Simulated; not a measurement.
ZrTiO₄ (P-4m2) at 2 levels of theory

One geometry, relaxed with PBE; plane waves with PAW potentials, scalar-relativistic. No spin polarisation. +U rows take U_eff Ti 4.00 eV on the d shells. Gaps are the least over mesh and band path; pressure is positive in compression.

```cif
data_structure
_symmetry_space_group_name_H-M 'P-4m2'
_symmetry_Int_Tables_number 115
_cell_length_a 3.5130
_cell_length_b 3.5130
_cell_length_c 5.2843
_cell_angle_alpha 90.000
_cell_angle_beta 90.000
_cell_angle_gamma 90.000
_cell_volume 65.21
loop_
_atom_site_label
_atom_site_type_symbol
_atom_site_symmetry_multiplicity
_atom_site_Wyckoff_symbol
_atom_site_fract_x
_atom_site_fract_y
_atom_site_fract_z
_atom_site_occupancy
Zr1 Zr 1 c 0.50000 0.50000 0.50000 1
Ti1 Ti 1 a 0.00000 0.00000 0.00000 1
O1 O 2 g 0.00000 0.50000 0.31241 1
O2 O 2 g 0.00000 0.50000 0.83590 1
```

```
level  cutoff (eV)  k mesh  gap (eV)  pressure (GPa)
  PBE          420   8×8×6      2.40             0.0
```

Question: What comes out on the same cell with PBE+U?

Answer:
| level | cutoff (eV) | k mesh | gap (eV) | pressure (GPa) |
| --- | --- | --- | --- | --- |
| PBE+U | 420 | 8×8×6 | 2.86 | 1.6 |

Another cell of ZrTiO4 relaxed alike, in Cc, lies 115 meV/atom lower, so this cell isn't the stable form at this level.

The structure comes from a generated guess; another structure or a mixture of phases may lie lower.

Wall-clock times, where recorded: PBE cell relaxation (2 runs, 6 to 12 atoms), 27 to 79 s each; PBE single point (6 atoms), 66 s; PBE+U single point (6 atoms), 70 s. They ran on one thread of Intel Xeon Platinum 8488C (Sapphire Rapids). The times give a sense of scale, and aren't a controlled comparison. The hosts were shared with other jobs. The program was a development build.
